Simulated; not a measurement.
**Run on AlPtAu**

System: AlPtAu (cadmium iodide prototype, strained and with displaced atoms), 3 atoms in the cell.

Input (lattice in Å, positions in fractions of it; a bare `kind: paw` takes the build's default datasets)
```yaml
crystal:
  lattice:
    - [3.303357, 0.071586, -0.065503]
    - [-1.589684, 3.041114, 0.054783]
    - [-0.106966, 0.041543, 5.363515]
  atoms:
    - { symbol: Al, position: [0.466105, 0.264156, 0.310381] }
    - { symbol: Au, position: [0.755009, 0.902978, 0.560152] }
    - { symbol: Pt, position: [1.115731, 0.581213, 1.056588] }
kpoints:
  mp_grid: { grid: [3, 3, 1] }
hamiltonian:
  xc: pbe
  pseudopotentials:
    kind: paw
    paw:
      Al: "pseudopotentials/pbe/paw/dft_paw_generated_soft_1/Al.paw"
      Au: "pseudopotentials/pbe/paw/dft_paw_generated_soft_1/Au.paw"
      Pt: "pseudopotentials/pbe/paw/dft_paw_generated_soft_1/Pt.paw"
scf:
  occupations: { method: fermi_dirac, width: 0.15 }
  convergence: { dr2_threshold: "1e-9 eV" }
  max_iter: 300
output:
  forces: true
  stress: true
  eigenvalues: true
basis:
  ecutwfc: 600
```

All numbers below come from an electronic-structure code, PBE, plane waves, PAW datasets (generated soft set 1).

Results

* Pressure: 15.76 GPa
* Largest force: 4.162 eV/Å on Au2
* Smearing term TS: 41.5 meV/atom
* Valence electrons: 40
* Irreducible k-points: 5
* CPU time: roughly 3 core-seconds on a shared host

```
atom  Fx (eV/Å)  Fy (eV/Å)  Fz (eV/Å)
 Al1     -0.760     -0.563     -2.092
 Au2      1.295     -0.288      3.945
 Pt3     -0.534      0.850     -1.853
```

Stress tensor in GPa, compression positive:
```
11.21 -4.42  6.08
-4.42 12.03 -4.55
 6.08 -4.55 24.04
```

The stress includes the program's correction for the finite plane-wave basis.

The k-mesh is coarse, so these values belong to this mesh and can lie far from the converged ones. The elements were drawn onto a prototype; most such cells aren't known phases.
